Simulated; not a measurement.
Method: DFT PBE, scalar-relativistic, plane waves, PAW. All cells share a 420 eV cutoff and Γ-centred k meshes spaced at most about 0.3 Å⁻¹ (about 0.25 or finer for metals, 2π included). No spin polarisation.

Each guess is relaxed in cell and atoms at zero pressure, on a coarse mesh first where it starts far from rest and then on a converged one. The steps can't lower the symmetry of the start, but it can rise. Energies are static (0 K, no zero-point motion).

Two unrelaxed guesses for Sr4HfO:

A.

Space group F-43m (No. 216). a = 8.622 Å, b = 8.622 Å, c = 8.622 Å, α = 90.00°, β = 90.00°, γ = 90.00°
```json
{"atom": "Sr", "site": "16e", "symmetry": ".3m", "x": "0.8752", "y": "0.3752", "z": "0.1248"}
{"atom": "Hf", "site": "4c", "symmetry": "-43m", "x": "0.2500", "y": "0.2500", "z": "0.2500"}
{"atom": "O", "site": "4a", "symmetry": "-43m", "x": "0.0000", "y": "0.0000", "z": "0.0000"}
```

B.

Space group P-6m2 (No. 187). a = 6.215 Å, b = 6.215 Å, c = 4.721 Å, α = 90.00°, β = 90.00°, γ = 120.00°
```csv
atom,site,symmetry,x,y,z
Sr,1c,-6m2,0.3333,0.6667,0.0000
Sr,3k,mm2,0.1676,0.3353,0.5000
Hf,1e,-6m2,0.6667,0.3333,0.0000
O,1a,-6m2,0.0000,0.0000,0.0000
```

Question: Which guess leads to the lower structure, and by how much?

Answer: B ends lower, by 0.92 eV/atom. A: F-43m at 26.7 Å³/atom → F-43m at 39.6 Å³/atom; B: P-6m2 at 26.3 Å³/atom → P-6m2 at 36.5 Å³/atom. Counting Hf or Sr atoms around O (for each partner element, those within 1.25 times its shortest distance or 1.15 times the sum of covalent radii, where it is the nearest in units of that sum or under 1.3; the shortest distance is added where it is long for a bond), the end of A has O 12 from 4.1 Å and the end of B has O 6. End of A. Conventional cell: a = 9.830 Å. Around Sr lie 6 Sr at 3.45–3.50 Å, 3 Hf at 4.07 Å and 3 O at 4.08 Å; Hf is surrounded by 12 Sr at 4.07 Å and 4 O at 4.26 Å; O has 12 Sr at 4.08 Å and 4 Hf at 4.26 Å (long contacts). End of B. Conventional cell: a = 8.471 Å, c = 3.527 Å. Sr on a site of symmetry -6m2 is surrounded by 8 Sr at 3.50–3.53 Å; Hf is surrounded by 2 Hf at 3.53 Å; O has 6 Sr at 2.57 Å; 1 more site not described.

Ends held by symmetry can be saddle points. Neither end is the lowest form computed: that has space group P-6m2 (No. 187) and lies 0.63 eV/atom below the better end. Even the lowest of the cells shown lies +0.16 eV/atom against the elements. These runs have no spin–orbit coupling, which can matter for Hf. Some types were kept out of the candidates beforehand, so the set may lack a known form.
